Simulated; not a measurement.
Method: PBE, scalar-relativistic; no spin polarisation; PAW, 420 eV, 10×10×8 k-mesh, Gaussian smearing of 0.05 eV. The datasets are the program's generated set soft_2.

A compound XSi2 has these computed properties.

```json
{"Space group": "P6/mmm (No. 191)", "Conventional cell": "a = 4.106 Å, b = 4.106 Å, c = 3.955 Å, α = 90.00°, β = 90.00°, γ = 120.00°", "Volume": "19.25 Å³/atom", "Band gap": "zero (metallic)", "Density of states at the Fermi level": "0.77 states/(eV·atom)", "Bader charges": "X 1.54; Si -0.77 e", "Formation energy from the elements (0 K, uncorrected)": "-0.53 eV/atom", "Bulk modulus (Birch–Murnaghan)": "83 GPa", "Pressure derivative B0′": "4.5"}
```

Sites: X on 1a, Si on 2d.

**Question.** Which element is X?
A. Rb
B. Nb
C. Sr
D. Y

**Answer.** D. X is Y, so the compound is YSi2.

The Crystallography Open Database holds a cell of this formula and space group, from which this one stands far in volume, proportions or bonds. The database's entry of this formula in the relaxed cell's space group, P6/mmm, has axes of 3.830 × 3.830 × 4.140 Å and 17.53 Å³/atom (1967), the relaxed one 4.106 × 4.106 × 3.955 Å and 19.25.

The cell is a metal with an odd number of electrons, and spin polarisation wasn't tried.

Wall-clock times with 3 atoms in the input, where recorded: PBE fixed-volume relaxation (7 runs), 5 to 6.5 s each; PBE single point, 14 s. They ran on 2 threads of Arm Neoverse V1. This isn't a like-for-like benchmark. The hosts were shared, and the program was a development build.
